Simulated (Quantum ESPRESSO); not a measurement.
SnGe2Cl, 4 atoms in the cell. Symmetry: P4mm, No. 99, tetragonal system. Conventional cell: a = 3.151 Å, b = 3.151 Å, c = 10.113 Å, α = 90.00°, β = 90.00°, γ = 90.00°. Sn (site symmetry 4mm) has 4 Sn at 3.15 Å and 4 Ge at 3.34 Å and 4 Cl at 3.37 Å as nearest neighbours. Ge (site symmetry 4mm) is surrounded by 8 Ge at 3.15 to 3.36 Å and 4 Sn at 3.34 Å. Ge (site symmetry 4mm) has 8 Ge at 3.15 to 3.36 Å and 4 Cl at 3.40 Å as nearest neighbours. Around Cl (site symmetry 4mm) lie 4 Cl at 3.15 Å and 4 Sn at 3.37 Å and 4 Ge at 3.40 Å. The cell was built by a generator and needn't be a form met in nature.

| Item | Value |
| --- | --- |
| Program | Quantum ESPRESSO 7.5 |
| Task | band structure |
| Functional | PBE |
| Potentials or basis | PseudoDojo 0.4.1 SR LDA standard |
| Cutoff | 1061 eV |
| Density cutoff | 4245 eV |
| k mesh | 8 × 8 × 3, shifted |
| Occupations | gaussian, width 0.136 eV |
| Spin | no spin polarisation |
| Mixing beta | 0.5 |
| Most SCF iterations | 120 |
| SCF threshold | 8e-10 Ry |
| Diago david ndim | 4 |
| Tot charge | 1 |

Potentials or basis: PseudoDojo 0.4.1 SR LDA standard.

Launch:

```console
$ OMP_NUM_THREADS=1 pw.x -in pw.in > pw.out
$ OMP_NUM_THREADS=1 pp.x -in pp_density.in > pp_density.out
$ OMP_NUM_THREADS=1 pp.x -in pp_potential.in > pp_potential.out
$ OMP_NUM_THREADS=1 pp.x -in pp_elf.in > pp_elf.out
$ OMP_NUM_THREADS=1 pw.x -in bands.in > bands.out
```

Hardware: 1 thread of Intel(R) Xeon(R) Platinum 8259CL CPU @ 2.50GHz (Skylake/Cascade Lake), with other jobs on the host.

Q: How long does it take, and how much memory?

A: It took 4 min on 1 thread of Intel(R) Xeon(R) Platinum 8259CL CPU @ 2.50GHz (Skylake/Cascade Lake), with other jobs on the host, peak memory 0.32 GiB. Counts: scf iterations 12, k pools 1, bands 33, k points 20, g dense 63079.
